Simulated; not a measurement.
EuS:

```
Eu S
1.0
     0.00000    3.29967    3.29967
     3.29967    0.00000    3.29967
     3.29967    3.29967    0.00000
Eu S
1 1
Direct
  0.00000 0.00000 0.00000
  0.25000 0.25000 0.25000
```

Measurements of this composition are mostly on another form, of space group No. 225.

| Item | Value |
| --- | --- |
| Program | unnamed code |
| Task | relaxation of cell and atoms |
| Functional | LDA |
| Potentials or basis | built-in PAW |
| Cutoff | 420 eV (not typed: the program's choice for these potentials) |
| k mesh | 5 × 5 × 5 |
| Occupations | fermi-dirac, width 0.05 eV |
| Spin | collinear spin, ferromagnetic start |
| Starting moments | [7.0, 0.0] μB |

At the start: volume 35.93 Å³/atom.

**Question.** How do energy, volume and symmetry change on relaxing?

**Answer.** It ends after 5 steps and the volume is 31.38 Å³/atom (-12.7 %); space group F-43m (No. 216, to 0.05 Å); moment 7.00 μB per cell.

The path:
```
step  energy change (eV)  largest force (eV/Å)  volume (Å³)
   1              0.0000                0.0000        71.85
   2             -0.1382                0.0000        61.85
   3             -0.1394                0.0000        62.95
   4             -0.1396                0.0000        62.75
   5             -0.1369                0.0000        62.75
```

Final structure:
```cif
data_structure
_symmetry_space_group_name_H-M 'P 1'
_symmetry_Int_Tables_number 1
_cell_length_a 4.4604
_cell_length_b 4.4604
_cell_length_c 4.4604
_cell_angle_alpha 60.000
_cell_angle_beta 60.000
_cell_angle_gamma 60.000
_cell_volume 62.75
loop_
_atom_site_label
_atom_site_type_symbol
_atom_site_fract_x
_atom_site_fract_y
_atom_site_fract_z
_atom_site_occupancy
Eu1 Eu 0.00000 0.00000 0.00000 1
S1 S 0.25000 0.25000 0.25000 1
```

Caveat: the plane-wave basis is chosen anew once the cell has moved, so the energies of steps on either side of that aren't comparable; a cell with one magnetic atom can't hold antiferromagnetic order, which such compounds often take; without U or exact exchange the f levels are misplaced, which can shift volumes; the PAW data sets come from PBE, with cores solved anew for the run's functional, which leaves a small shift of forces and pressure.

The LDA cell relaxation behind this (2 atoms in its input) needed 13 s of wall time on 2 threads of Arm Neoverse V1, with a peak memory of 0.34 GiB. Launch command: `dft run input.yaml --threads 2 --pin off --max-ram 5632MiB --backend cpu --events-out ev --progress --plain --runs-dir out`. The host was shared with other jobs. The program was a development build.
